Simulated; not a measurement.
## What a trial cell of P3Pb relaxes into

Method: DFT r2SCAN, scalar-relativistic, plane waves, PAW. Cutoff 500 eV, Γ-centred k mesh, Gaussian smearing, no spin polarisation in the final step.

P3Pb was placed on the anti-ReO3 structure type (Pm-3m, No. 221), with Pb in place of Re, P in place of O, at a guessed volume.

```
CELL_PARAMETERS angstrom
4.70672 0.00000 0.00000
0.00000 4.70672 0.00000
0.00000 0.00000 4.70672
ATOMIC_POSITIONS crystal
P 0.50000 0.00000 0.00000
P 0.00000 0.50000 0.00000
P 0.00000 0.00000 0.50000
Pb 0.00000 0.00000 0.00000
```

Cell and atoms relax at zero pressure; the relaxation can't lower the symmetry of the start. After a coarse first stage the cell is made exact in the group found at 0.06 Å.

Energies over the elements count from the elements' standard structures at the same level, with no empirical corrections.

(1) Describe the relaxed structure.

(2) What are its volume, energy, density and gap?

Answers

(1) It keeps Pm-3m (No. 221). The result has the ReO3 structure. Conventional cell: a = 5.294 Å. P has 2 Pb at 2.65 Å; Pb is coordinated by 6 P at 2.65 Å.

```cif
data_structure
_symmetry_space_group_name_H-M 'Pm-3m'
_symmetry_Int_Tables_number 221
_cell_length_a 5.2944
_cell_length_b 5.2944
_cell_length_c 5.2944
_cell_angle_alpha 90.000
_cell_angle_beta 90.000
_cell_angle_gamma 90.000
_cell_volume 148.41
loop_
_atom_site_label
_atom_site_type_symbol
_atom_site_symmetry_multiplicity
_atom_site_Wyckoff_symbol
_atom_site_fract_x
_atom_site_fract_y
_atom_site_fract_z
_atom_site_occupancy
P1 P 3 d 0.50000 0.00000 0.00000 1
Pb1 Pb 1 a 0.00000 0.00000 0.00000 1
```

(2) The volume per atom is 37.10 Å³. The density is 3.36 g/cm³. The energy over the elements is 1.95 eV/atom and the gap on the 10×10×10 mesh is 0 eV (a metal).

The final run used a 10×10×10 mesh on its 4-atom cell and 0.10 eV smearing. For metals, differences of a few meV/atom aren't resolved. Spin–orbit coupling is left out. Symmetry constrained the relaxation, so the result can be a saddle point. The steps took about 100 core-seconds in all.

Cost: 3 runs of about 1.6 core-minutes in all, on Intel Xeon Platinum 8488C (Sapphire Rapids) (shared hosts).